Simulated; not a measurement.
# Cd2SeS: a single-point run

The task is a single-point run on Cd2SeS. The structure is shown as the input types it. The cell is built on a prototype (ordering on rocksalt) and needn't be the phase found in nature.

Program: an electronic-structure code. Level of theory: density functional or hybrid calculation with the settings of its input, plane waves (as first typed). These are calculated values, not measurements.

1 further run of the same task is left out (it didn't finish).

## (1) The starting structure

The structure is tetragonal, space group P4/mmm (No. 123). Conventional cell: a = 3.944 Å, b = 3.944 Å, c = 5.568 Å, α = 90.00°, β = 90.00°, γ = 90.00°. S (site symmetry 4/mmm) is surrounded by 6 Cd at 2.78 to 2.79 Å. Around Cd (site symmetry 4/mmm) lie 2 S at 2.78 Å and 4 Se at 2.79 Å. Around Se (site symmetry 4/mmm) lie 6 Cd at 2.78 to 2.79 Å. Cd (site symmetry 4/mmm) has 2 Se at 2.78 Å and 4 S at 2.79 Å as nearest neighbours.

Coordinates:

```
S Cd Se
1.0
     3.94390    0.00000    0.00000
     0.00000    3.94390    0.00000
     0.00000    0.00000    5.56775
S Cd Se
1 2 1
Direct
  0.00000 0.00000 0.00000
  0.00000 0.00000 0.50000
  0.50000 0.50000 0.00000
  0.50000 0.50000 0.50000
```

## (2) Input and run

The input, input.yaml:

```yaml
crystal:
  lattice:
    - [3.9439015908, 0.0, 0.0]
    - [0.0, 3.9439015908, 0.0]
    - [0.0, 0.0, 5.5677455844]
  atoms:
    - { symbol: S, position: [0.0, 0.0, 0.0] }
    - { symbol: Cd, position: [0.0, 0.0, 0.5] }
    - { symbol: Se, position: [0.5, 0.5, 0.5] }
    - { symbol: Cd, position: [0.5, 0.5, 0.0] }
kpoints:
  mp_grid: { grid: [1, 1, 1] }
hamiltonian:
  xc: pbe
scf:
  occupations: { method: fermi_dirac, width: 0.02 }
  n_extra_bands: 5
output:
  forces: true
  stress: true
  eigenvalues: true
```

Command:

```sh
$ dft run input.yaml --threads 4 --pin off --max-ram 3686MiB --backend cpu --events-out ev --progress --plain --runs-dir out
```

**Question.** How will this run end, and is anything wrong with its input?

The run converged and reported no error. Convergence says nothing about whether the input makes sense.

The suspect setting: kpoints.mp_grid.grid is [1, 1, 1]. One k-point can't sample the Brillouin zone of so small a cell.

To check: set kpoints.mp_grid.grid to [4, 4, 4].

Time and hardware: of two timed runs behind this (inputs of 4 atoms), the shorter needed 2.2 s of wall time and the longer 2.6 s, on 4 threads (processor not recorded). Of these: PBE single point, 2.2 s. The program was a development build.
